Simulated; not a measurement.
## LaAs (WC-type structure)

Computed with an electronic-structure code (plane waves, PAW, 500 eV cutoff): r²SCAN, scalar-relativistic, no spin polarisation, Γ-centred 10×10×10 mesh, 0.05 eV Gaussian smearing; PAW files: the program's generated set soft_2.

```cif
data_structure
_symmetry_space_group_name_H-M 'P-6m2'
_symmetry_Int_Tables_number 187
_cell_length_a 4.2305
_cell_length_b 4.2305
_cell_length_c 3.8766
_cell_angle_alpha 90.000
_cell_angle_beta 90.000
_cell_angle_gamma 120.000
_cell_volume 60.08
loop_
_atom_site_label
_atom_site_type_symbol
_atom_site_symmetry_multiplicity
_atom_site_Wyckoff_symbol
_atom_site_fract_x
_atom_site_fract_y
_atom_site_fract_z
_atom_site_occupancy
La1 La 1 a 0.00000 0.00000 0.00000 1
As1 As 1 f 0.66667 0.33333 0.50000 1
```

The start was a prototype's sites filled with these elements. The Crystallography Open Database lists the compound in space group Fm-3m (rock salt), so this is a trial structure.

The cell above was scaled in volume, and shape and atoms were relaxed at each volume within its symmetry. Energies are counted from the cell above.

Cell and atoms are those of this level's equilibrium.

| V (Å³/atom) | ΔE (meV/atom) | P from the stress (GPa) |
| --- | --- | --- |
| 28.840 | 10.72 | 2.87 |
| 29.441 | 2.74 | 1.41 |
| 30.042 | 0.00 | 0.08 |
| 30.643 | 1.99 | -1.12 |
| 31.244 | 8.26 | -2.20 |
| 32.145 | 24.80 | -3.65 |

**Question.** Do the energies and the pressures agree? Compare −ΔE/ΔV between neighbouring points (1 meV/Å³ = 0.1602 GPa) with the mean of their pressures.

**Answer.** 
```json
{"interval (Å³/atom)": "28.84 to 29.44", "−ΔE/ΔV (GPa)": "2.1", "mean P (GPa)": "2.1"}
{"interval (Å³/atom)": "29.44 to 30.04", "−ΔE/ΔV (GPa)": "0.7", "mean P (GPa)": "0.7"}
{"interval (Å³/atom)": "30.04 to 30.64", "−ΔE/ΔV (GPa)": "-0.5", "mean P (GPa)": "-0.5"}
{"interval (Å³/atom)": "30.64 to 31.24", "−ΔE/ΔV (GPa)": "-1.7", "mean P (GPa)": "-1.7"}
{"interval (Å³/atom)": "31.24 to 32.14", "−ΔE/ΔV (GPa)": "-2.9", "mean P (GPa)": "-2.9"}
```
They differ by 0.02 GPa at most.

**Question.** What do the two routes give for V0, B0 and B0′?

**Answer.** A third-order Birch–Murnaghan fit of the energies: V0 = 30.08 Å³/atom, B0 = 63 GPa, B0′ = 4.1. A polynomial of P in ln V, with B = −dP/d ln V at P = 0: V0 = 30.08 Å³/atom, B0 = 63 GPa, B0′ = 4.0.

Gaps on the mesh from the smallest volume to the largest (eV): 0.12, 0.11, 0.07, 0.04, metal, 0.04.

B0·V0 = 62.7 GPa × 30.08 Å³ = 11.78 eV/atom sets the scale: near the minimum ΔE ≈ ½ B0 V0 x², with x = V/V0 − 1, and a pressure of 0.6 GPa squeezes the volume by about 1 %. At the ends of the curve: x = −4.1 % predicts 10.0 meV/atom and the run gives 10.7; x = +6.9 % predicts 27.8 meV/atom and the run gives 24.8. The curve is steeper than the parabola on the compressed side and flatter on the expanded side: the bulk modulus rises with pressure.

These numbers lack spin–orbit coupling.

Wall-clock times with 2 atoms in the input, where recorded: r2SCAN single point, 40 s; r2SCAN fixed-volume relaxation (5 runs), 36 to 43 s each. They ran on 2 threads of Arm Neoverse V2. Launch command: `dft run input.yaml --threads 2 --pin off --max-ram 2662MiB --backend cpu --events-out ev --progress --plain --runs-dir out`. This isn't a like-for-like benchmark. The hosts were shared, so the times are rough. The program was a development build.
